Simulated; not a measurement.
Elements on the sites of an ideal bcc lattice, at a guessed lattice constant:

```
V Mo W
1.0
    -4.64422    4.64422   -1.54807
    -4.64422   -1.54807    4.64422
     1.54807    4.64422    4.64422
V Mo W
9 6 5
Direct
  0.00000 0.00000 0.00000
  0.60000 0.10000 0.10000
  0.10000 0.60000 0.10000
  0.20000 0.20000 0.20000
  0.50000 0.00000 0.50000
  0.00000 0.50000 0.50000
  0.60000 0.60000 0.60000
  0.70000 0.20000 0.70000
  0.90000 0.40000 0.90000
  0.50000 0.50000 0.00000
  0.70000 0.70000 0.20000
  0.80000 0.30000 0.30000
  0.40000 0.40000 0.40000
  0.90000 0.90000 0.40000
  0.80000 0.80000 0.80000
  0.30000 0.80000 0.30000
  0.10000 0.10000 0.60000
  0.20000 0.70000 0.70000
  0.30000 0.30000 0.80000
  0.40000 0.90000 0.90000
```

Cell and atoms were relaxed without symmetry on coarser meshes and computed once more. Level of theory: DFT PBE, scalar-relativistic, plane waves, PAW.

Settings: cutoff 420 eV, Γ-centred mesh 5×5×5 on the computed 20-atom cell, Gaussian smearing of 0.10 eV; no spin polarisation.

The relaxation ran on 2×2×2 (shifted) and then 3×3×3 k points with a smearing of 0.1 eV, from sites shaken by 0.02 Å.

**Question.** What does the relaxation give?

**Answer.** A volume of 14.80 Å³/atom and no gap on the mesh. It lies 0.09 eV/atom below the elements' standard states (static lattices, no corrections for gases). The atoms leave their sites by 0.02 Å (root mean square) and 0.04 Å at most, and the cell stretches by up to 0.4 % at fixed volume.

```
V Mo W
1.0
    -4.64315    4.64775   -1.52556
    -4.65058   -1.53405    4.64449
     1.52940    4.65045    4.63977
V Mo W
9 6 5
Direct
  0.99902 0.00049 0.99966
  0.60158 0.10097 0.09903
  0.10048 0.59798 0.10019
  0.19917 0.20103 0.20003
  0.49968 0.00003 0.49778
  0.99895 0.49686 0.49857
  0.60250 0.59825 0.60118
  0.70304 0.20006 0.70117
  0.89874 0.39715 0.89981
  0.50169 0.49494 0.99831
  0.70501 0.70047 0.20088
  0.80267 0.29890 0.29949
  0.40065 0.39620 0.39905
  0.89735 0.89919 0.39715
  0.80045 0.79922 0.79952
  0.30021 0.80077 0.29975
  0.09881 0.10235 0.60018
  0.19923 0.69845 0.70190
  0.30015 0.29893 0.80177
  0.40099 0.90068 0.89920
```

The final mesh leaves forces up to 0.05 eV/Å and stresses up to 0.4 GPa: the relaxation ran on a coarser mesh, so the cell's shape, its bonds and its energy belong partly to that mesh.

Spin-orbit coupling is left out, which matters for the bands of heavy elements.

Cost: 2 runs of about 16 core-minutes in all (earlier runs that led there not counted), on Arm Neoverse V1 (shared hosts).